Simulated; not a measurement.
An input:

```yaml
crystal:
  lattice:
    - [-1.5953822109, 1.5953822109, 1.5953822109]
    - [1.5953822109, -1.5953822109, 1.5953822109]
    - [1.5953822109, 1.5953822109, -1.5953822109]
  atoms:
    - { symbol: Al, position: [0.0, 0.0, 0.0] }
hamiltonian:
  xc: r2scan
  pseudopotentials:
    kind: paw
    paw:
      Al: "pseudopotentials/Al.paw"
basis:
  ecutwfc: 500
  fft_grid_basis: typed
kpoints:
  mp_grid: { grid: [16, 16, 16], shift: [0, 0, 0] }
magnetization:
  spin_polarized: false
scf:
  occupations: { method: fermi_dirac, width: 0.1 }
  lower_state_search: "off"
output:
  stress: true
```

Output

```
Engine: dft, x86_64-unknown-linux-gnu
Pseudopotentials: kind: paw
Pseudopotential: Al, paw, valence charge 3, recommended cutoff 500 eV (meta_gga) 
Functional definition: r2SCAN
  parameter k0 = 0.174
  parameter k1 = 0.065
  parameter a1 = 4.9479
  exchange = r2scan_x(k0 = k0, k1 = k1, a1 = a1)
  correlation = r2scan_c
Crystal: 1 atoms, lattice volume = 16.243 Å³
Basis set: ecut = 500 eV, 381 PW (Γ), exchange–correlation on 96×96×96 points (64 copies of the dense FFT grid, shifted against one another)
Bands: 6, of which v1, the nominal top of the filled ones, is band 2 counted from 1 (1 counted from 0)
Symmetry: 48 space group operations
Space group: Im-3m (ITA 229), of the structure as read, at distance tolerance 2.5e-5 Å
k-points: 145 of 4096
Non-local potential: Al, projectors of the file, l = 0: 2, l = 1: 2, l = 2: 1
PAW form: soft (Blöchl's): semilocal exchange-correlation on the pseudo side does not see the compensation charge
PAW frozen core: Al, regenerated for the run's functional (the file was generated under x = pbe(κ = 0.804, μ = 0.2195149727645171), c = pbe(β = 0.06672455060314922))
PAW one-centre angular grid: Al, 302 points (default); XC on 160 Gauss nodes
Initial density: superposition of atomic densities (neutral atoms: chi_scale 0, normalization atom), corrected by the library's trained network
Initial wavefunctions: pseudopotential atomic-orbital guess
Functional: x = r2scan, c = r2scan; τ floored in thin density (d = 2e-4 eV/Å³)
SCF iter   1: F=-540.300503 eV  HF=-540.294587 eV  |F-HF|=5.92e-3  |Δ(HF+E_count)|=         —  Δρ=4.16e-3  dr2=3.16e-3  dr2_τ=4.25e-3  ethr=1.77e-3  ⟨swp⟩=4.6  Hψ=7678  notcnv=0
SCF iter   2: F=-540.301077 eV  HF=-540.301381 eV  |F-HF|=3.04e-4  |Δ(HF+E_count)|=   6.79e-3  Δρ=2.84e-3  dr2=1.44e-3  dr2_τ=2.90e-6  ethr=1.05e-4  ⟨swp⟩=3.0  Hψ=2663  notcnv=0  defer=22
SCF iter   3: F=-540.301090 eV  HF=-540.301150 eV  |F-HF|=6.01e-5  |Δ(HF+E_count)|=   2.31e-4  Δρ=1.48e-3  dr2=3.75e-4  dr2_τ=5.01e-7  ethr=4.81e-5  ⟨swp⟩=1.0  Hψ=845  notcnv=0  defer=22
SCF iter   4: F=-540.301093 eV  HF=-540.301099 eV  |F-HF|=5.58e-6  |Δ(HF+E_count)|=   5.06e-5  Δρ=5.24e-4  dr2=4.60e-5  dr2_τ=3.56e-8  ethr=1.25e-5  ⟨swp⟩=1.0  Hψ=845  notcnv=0  defer=22
SCF iter   5: F=-540.301094 eV  HF=-540.301094 eV  |F-HF|=1.80e-7  |Δ(HF+E_count)|=   5.10e-6  Δρ=1.08e-4  dr2=1.92e-6  dr2_τ=1.25e-9  ethr=1.53e-6  ⟨swp⟩=1.0  Hψ=845  notcnv=0  defer=22
SCF iter   6: F=-540.301094 eV  HF=-540.301094 eV  |F-HF|=2.15e-9  |Δ(HF+E_count)|=   1.57e-7  Δρ=1.21e-5  dr2=2.36e-8  dr2_τ=1.68e-11  ethr=3.33e-9  ⟨swp⟩=2.9  Hψ=2532  notcnv=0
SCF 1 converged in 6 iterations: F = -540.301094 eV  dr2 = 2.36e-8
SCF converged after 6 iterations
Free energy (F): -540.301094 eV
Harris-Foulkes:  -540.301094 eV  (|F-HF|=2.15e-9)
Internal energy: -540.285514 eV  (E = F + TS)
E sigma→0 (E₀):  -540.293304 eV
Entropy (-TS):   -0.015580 eV (-15.580 meV/atom)
Fermi energy:    8.149052 eV
--- Per-component energies (eV) ---
  E_band       = 10.223410
  E_kinetic    = 23.148455
  E_local      = 10.581281  (includes V_loc(G=0)·N_el)
  E_nonlocal   = 9.705432
  E_hartree    = 0.082265
  E_xc         = -36.757824
  E_vxc        = -31.232372  (∫ρ·V_xc dr)
  E_paw        = -473.079051  (= ΣΔE_a)
  E_vpaw       = -3.386032  (= ΣTr[D̂ρ^β])
  E_aug_tail   = -0.000001  (compensation charges beyond the density's cutoff)
  E_vtau       = 1.242102  (kinetic-family band-sum trace: ∫τ·v_τ [+ j·A + Jᵃ·Aᵃ] dr)
  E_ewald      = -73.905964
  E_core_change = -0.060108  (= ΣΔE_core)
  E_smearing   = -0.015580  (= −TS)
  E_closure    = -0.000000  (closes the sum)
  Σ components = -540.301094   (vs F -540.301094, Δ=0.00e0)
--- Stress (GPa, compression-positive) ---
       -0.258523       0.000000      -0.000000
        0.000000      -0.258523      -0.000000
       -0.000000       0.000000      -0.258523
  P = ⅓ Tr σ = -0.2585 GPa (-2.585 kbar)
```

Launched by

```sh
dft run input.yaml --threads 1 --pin off --max-ram 3584MiB --backend cpu --events-out ev --progress --plain --runs-dir out
```

On 1 thread of Intel(R) Xeon(R) Platinum 8259CL CPU @ 2.50GHz (Skylake/Cascade Lake) (shared host) this took about 2.7 s of wall time and 2.7 s of CPU time.
